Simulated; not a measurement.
input.yaml

```yaml
crystal:
  lattice:
    - [-1.3970245533, 1.6995885362, 1.2461194408]
    - [1.6995885362, -1.3970245533, 1.2461194408]
    - [2.8478253603, 2.8478253603, -0.6919729521]
  atoms:
    - { symbol: Mn, position: [0.0416895037, 0.9583104963, 0.0] }
    - { symbol: Mn, position: [0.7083104963, 0.2916895037, 0.5] }
hamiltonian:
  xc: revpbe
  pseudopotentials:
    kind: paw
    paw:
      Mn: "pseudopotentials/Mn.paw"
basis:
  ecutwfc: 420
  fft_grid_basis: typed
kpoints:
  mp_grid: { grid: [16, 16, 9], shift: [0, 0, 0] }
magnetization:
  spin_polarized: false
scf:
  occupations: { method: fermi_dirac, width: 0.1 }
  lower_state_search: "off"
output:
  stress: true
  write_density: true
  write_potential: true
  elf: true
  volumetric_format: npy
```

Output

```
Engine: dft, x86_64-unknown-linux-gnu
Pseudopotentials: kind: paw
Pseudopotential: Mn, paw, valence charge 15, recommended cutoff 420 eV (normal) 
Functional definition: revPBE
  parameter kappa = 1.245
  parameter beta = 0.06672455060314922
  exchange = pbe_x(kappa = kappa, mu = beta*pi^2/3)
  correlation = pbe_c(beta = beta)
Crystal: 2 atoms, lattice volume = 22.626 Å³
Basis set: ecut = 420 eV, 451 PW (Γ)
Bands: 19, of which v1, the nominal top of the filled ones, is band 15 counted from 1 (14 counted from 0)
Symmetry: 4 space group operations
Space group: C2/c (ITA 15), of the structure as read, at distance tolerance 2.8e-5 Å
k-points: 617 of 2304
Non-local potential: Mn, projectors of the file, l = 0: 3, l = 1: 2, l = 2: 3, l = 3: 1
PAW form: soft (Blöchl's): semilocal exchange-correlation on the pseudo side does not see the compensation charge
PAW frozen core: Mn, regenerated for the run's functional, and the local potential with it (the file was generated under x = pbe(κ = 0.804, μ = 0.2195149727645171), c = pbe(β = 0.06672455060314922))
PAW one-centre angular grid: Mn, 590 points (default); XC on 64 Gauss nodes
Initial density: superposition of atomic densities (neutral atoms: chi_scale 0, normalization atom), corrected by the library's trained network
Initial wavefunctions: pseudopotential atomic-orbital guess
Functional: x = revpbe(κ = 1.245, μ = 0.2195149727645171), c = pbe(β = 0.06672455060314922)
SCF iter   1: F=—  HF=-7804.137121 eV  |F-HF|=—  |Δ(HF+E_count)|=         —  Δρ=7.29e-3  dr2=7.22e-3  ethr=1.77e-3  ⟨swp⟩=3.8  Hψ=41607  notcnv=0
SCF iter   2: F=—  HF=-7804.136502 eV  |F-HF|=—  |Δ(HF+E_count)|=   6.19e-4  Δρ=3.01e-3  dr2=1.17e-3  ethr=2.41e-5  ⟨swp⟩=2.3  Hψ=24494  notcnv=0
SCF iter   3: F=—  HF=-7804.136605 eV  |F-HF|=—  |Δ(HF+E_count)|=   1.03e-4  Δρ=5.86e-4  dr2=3.51e-5  ethr=3.90e-6  ⟨swp⟩=2.0  Hψ=15554  notcnv=0
SCF iter   4: F=—  HF=-7804.136616 eV  |F-HF|=—  |Δ(HF+E_count)|=   1.09e-5  Δρ=1.20e-4  dr2=1.83e-6  ethr=1.17e-7  ⟨swp⟩=2.0  Hψ=17895  notcnv=0
SCF iter   5: F=—  HF=-7804.136616 eV  |F-HF|=—  |Δ(HF+E_count)|=   3.44e-7  Δρ=5.22e-5  dr2=2.47e-7  ethr=6.09e-9  ⟨swp⟩=2.3  Hψ=16400  notcnv=0
SCF iter   6: F=-7804.136616 eV  HF=-7804.136616 eV  |F-HF|=7.02e-9  |Δ(HF+E_count)|=   7.12e-8  Δρ=1.16e-5  dr2=1.61e-8  ethr=3.33e-10  ⟨swp⟩=8.7  Hψ=82173  notcnv=0
SCF 1 converged in 6 iterations: F = -7804.136616 eV  dr2 = 1.61e-8
SCF converged after 6 iterations
Free energy (F): -7804.136616 eV
Harris-Foulkes:  -7804.136616 eV  (|F-HF|=7.02e-9)
Internal energy: -7804.035983 eV  (E = F + TS)
E sigma→0 (E₀):  -7804.086299 eV
Entropy (-TS):   -0.100634 eV (-50.317 meV/atom)
Fermi energy:    19.094969 eV
--- Per-component energies (eV) ---
  E_band       = -346.997358
  E_kinetic    = 613.791867
  E_local      = -3230.843817  (includes V_loc(G=0)·N_el)
  E_nonlocal   = 471.892140
  E_hartree    = 1339.324501
  E_xc         = -230.516982
  E_vxc        = -295.084269  (∫ρ·V_xc dr)
  E_paw        = -2599.370640  (= ΣΔE_a)
  E_vpaw       = -585.393744  (= ΣTr[D̂ρ^β])
  E_aug_tail   = -0.000017  (compensation charges beyond the density's cutoff)
  E_ewald      = -4168.241971
  E_core_change = -0.071063  (= ΣΔE_core)
  E_smearing   = -0.100634  (= −TS)
  E_closure    = 0.000000  (closes the sum)
  Σ components = -7804.136616   (vs F -7804.136616, Δ=0.00e0)
--- Stress (GPa, compression-positive) ---
       -9.588525       0.008708       0.003166
        0.008708      -9.588525       0.003166
        0.003166       0.003166      -9.620517
  P = ⅓ Tr σ = -9.5992 GPa (-95.992 kbar)
--- Band table (eV; the first three rows and the last of 617) ---
  k-point 0: bands = ["-60.1516", "-60.0205", "-29.1072", "-28.5535", "-28.5533", "-28.4630", "-28.4629", "-28.4466", "11.0666", "14.8840", "18.2075", "18.2131", "18.2150", "18.6529", "18.6541", "19.1386", "19.1398", "19.7057", "20.6029"]
  k-point 1: bands = ["-60.1477", "-60.0244", "-29.0878", "-28.5507", "-28.5506", "-28.4671", "-28.4657", "-28.4656", "11.1940", "14.8563", "18.1595", "18.1705", "18.1723", "18.6056", "18.6068", "19.2421", "19.2433", "19.3492", "20.5982"]
  k-point 2: bands = ["-60.1364", "-60.0359", "-29.0318", "-28.5429", "-28.5427", "-28.5258", "-28.4736", "-28.4735", "11.5676", "14.7242", "18.0273", "18.0983", "18.1000", "18.4833", "18.4845", "18.5922", "19.4890", "19.4901", "20.5681"]
  k-point 616: bands = ["-60.0097", "-60.0023", "-29.0812", "-29.0593", "-28.6366", "-28.6335", "-28.6070", "-28.6030", "14.9375", "15.1283", "16.5412", "16.7106", "19.0358", "19.4751", "19.5209", "20.2665", "20.8892", "20.9172", "21.5828"]
```

Cost: the revPBE equation of state behind this (2 atoms in its input) took 4.6 s of wall time on 2 threads (processor not recorded). The program was a development build.
